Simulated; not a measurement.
What does the program print for the nuclei with this input?

The cell is a structure deposited in the COD, its atoms then relaxed with PBE in this cell.

```yaml
crystal:
  lattice:
    - [0.0, 2.9, 2.9]
    - [2.9, 0.0, 2.9]
    - [2.9, 2.9, 0.0]
  atoms:
    - { symbol: Sn, position: [0.5, 0.5, 0.5] }
    - { symbol: S, position: [0.0, 0.0, 0.0] }
kpoints:
  mp_grid: { grid: [13, 13, 13] }
scf:
  occupations: { method: fermi_dirac, width: 0.02 }
hamiltonian:
  xc: lda
  pseudopotentials: { kind: paw }
output:
  forces: true
  stress: true
  populations: true
  efg:
    quadrupole_moments_barn: { Sn: -0.132, S: -0.0694 }
    contact_densities: true
```

The quadrupole moment typed for Sn is that of the 23.9 keV Mössbauer state of ¹¹⁹Sn; the ground state has I = 1/2 and no quadrupole moment.

```sh
dft run input.yaml --threads 1 --pin off --max-ram 3072MiB --backend cpu --events-out ev --progress --plain --runs-dir out
```

Of the output, the block on the nuclei alone is shown; the set-up, the SCF iterations, energies, forces and stress are cut.

```
--- PAW observables at the nuclei: V_zz in 10²¹ V/m², potentials from the cell's mean, atoms counted from 1 ---
  atom   1  Sn V_zz =    +0.000000   η = 0.0000   by run symmetry: forbidden   C_q = -0.0000 MHz
            electrostatic potential = -8170.979387 V   contact ρ = 1231568.652377 e/Å³
  atom   2  S  V_zz =    +0.000000   η = 0.0000   by run symmetry: forbidden   C_q = -0.0000 MHz
            electrostatic potential = -1635.256856 V   contact ρ = 19608.827478 e/Å³
```

Hardware: 1 thread of Intel Xeon Platinum 8488C (Sapphire Rapids) (x86_64; 16 cores open to the job, memory cap 3.0 GiB, no GPU), a shared host with a load of 0.4 a core. Wall time 4.7 s, CPU time 4.6 s, peak memory 0.45 GiB.
